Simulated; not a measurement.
Cu Kα1 powder pattern (kinematic, no thermal factors).
```csv
2θ (°),relative intensity
27.57,1
30.16,100
33.88,50
35.16,3
37.04,19
44.22,1
48.67,17
51.07,30
58.33,31
62.55,13
62.71,16
71.30,5
78.89,2
79.32,7
81.32,8
83.03,12
83.17,7
88.69,6
```

The pattern is computed from a structure relaxed with the program, DFT PBE, scalar-relativistic, plane waves, PAW. No spin polarisation. Its elements are La, O, Y.

**Question.** Give the structure.

**Answer.** LaYO.
Space group P4/nmm:1 (No. 129). a = 3.738 Å, b = 3.738 Å, c = 9.699 Å, α = 90.00°, β = 90.00°, γ = 90.00°
```json
{"atom": "La", "site": "2c", "symmetry": "4mm", "x": "0.5000", "y": "0.0000", "z": "0.6238"}
{"atom": "Y", "site": "2c", "symmetry": "4mm", "x": "0.0000", "y": "0.5000", "z": "0.8742"}
{"atom": "O", "site": "2c", "symmetry": "4mm", "x": "0.0000", "y": "0.5000", "z": "0.6411"}
```

A pattern alone doesn't exclude other cells with like lines; this is the one computed.

The structure comes from a generated guess; another structure or a mixture of phases may lie lower.

Wall time of the runs with 6 atoms in the input, where recorded: PBE single point, 64 s; PBE cell relaxation, 90 s. They ran on one thread of Intel Xeon Platinum 8559C (Emerald Rapids). Each time covers all that its run computed. The hosts were shared, and the program was a development build.
